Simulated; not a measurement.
# CaS (rocksalt structure)

Computed with an electronic-structure code (plane waves, PAW, 420 eV cutoff): PBE, scalar-relativistic, no spin polarisation, Γ-centred 10×10×10 mesh, 0.05 eV Gaussian smearing. The datasets are the program's generated set soft_2.

```
Ca S
1.0
     0.00000    2.85625    2.85625
     2.85625    0.00000    2.85625
     2.85625    2.85625    0.00000
Ca S
1 1
Cartesian
  2.8562 2.8562 2.8562
  0.0000 0.0000 0.0000
```

The start was a prototype's sites filled with these elements; the Crystallography Open Database holds the compound in this structure.

Cell and atoms are those of this level's equilibrium.

Elastic constants come from the stress of slightly strained cells with relaxed atoms, in GPa, Voigt order xx, yy, zz, yz, xz, xy in the Cartesian frame of the vectors above.

```
123.0  23.8  23.8   0.0   0.0   0.0
 23.8 123.0  23.8   0.0   0.0   0.0
 23.8  23.8 123.0   0.0   0.0   0.0
  0.0   0.0   0.0  33.6   0.0   0.0
  0.0   0.0   0.0   0.0  33.6   0.0
  0.0   0.0   0.0   0.0   0.0  33.6
```

Q: Work out the Voigt, Reuss and Hill moduli.

A: Voigt: K = (C11 + C22 + C33 + 2(C12 + C13 + C23))/9 = 57 GPa, G = (C11 + C22 + C33 − C12 − C13 − C23 + 3(C44 + C55 + C66))/15 = 40 GPa. Reuss, from the compliances S = C⁻¹: K = 57 GPa, G = 39 GPa. Hill means: K = 57 GPa, G = 39 GPa.

Q: And Young's modulus, Poisson's ratio, Pugh's ratio and the anisotropy?

A: E = 9KG/(3K + G) = 96 GPa, ν = (3K − 2G)/(6K + 2G) = 0.22, K/G = 1.45 (under the 1.75 that Pugh's rule, made for metals, takes as the line between brittle and ductile), universal anisotropy index 5G_V/G_R + K_V/K_R − 6 = 0.18. The eigenvalues of C are 34, 34, 34, 99, 99, 171 GPa, all positive.

Q: What sound velocities and Debye temperature follow for a polycrystal?

A: With a density of 2.570 g/cm³ (mean mass 36.1 u, 23.30 Å³/atom), K = 56.9 and G = 39.3 GPa from the unrounded constants, v_l = √((K + 4G/3)/ρ) = 6520 m/s and v_t = √(G/ρ) = 3910 m/s. The mean [(1/v_l³ + 2/v_t³)/3]^(−1/3) is 4320 m/s, and θ_D = (ħ/k_B)(6π²/V)^(1/3) v_m ≈ 450 K, with V the volume an atom. This is the low-temperature, elastic estimate.

For a cubic crystal three numbers say it all: C11 = 123.0, C12 = 23.8, C44 = 33.6 GPa. K = (C11 + 2C12)/3 = 56.9 GPa. The two shear moduli are C44 and C′ = (C11 − C12)/2 = 49.6 GPa, so Zener's ratio C44/C′ is 0.68: the crystal is stiffest along ⟨100⟩ and softest along ⟨111⟩. The Cauchy pressure C12 − C44 is -9.8 GPa; pair forces would make it zero if every atom sat on a centre of inversion, as here.

The equation of state, an independent route, gives B0 = 57 GPa, against 57 GPa here.

Cost: 10 s on 2 threads of Arm Neoverse V1, on a shared host, peak memory 0.39 GiB.

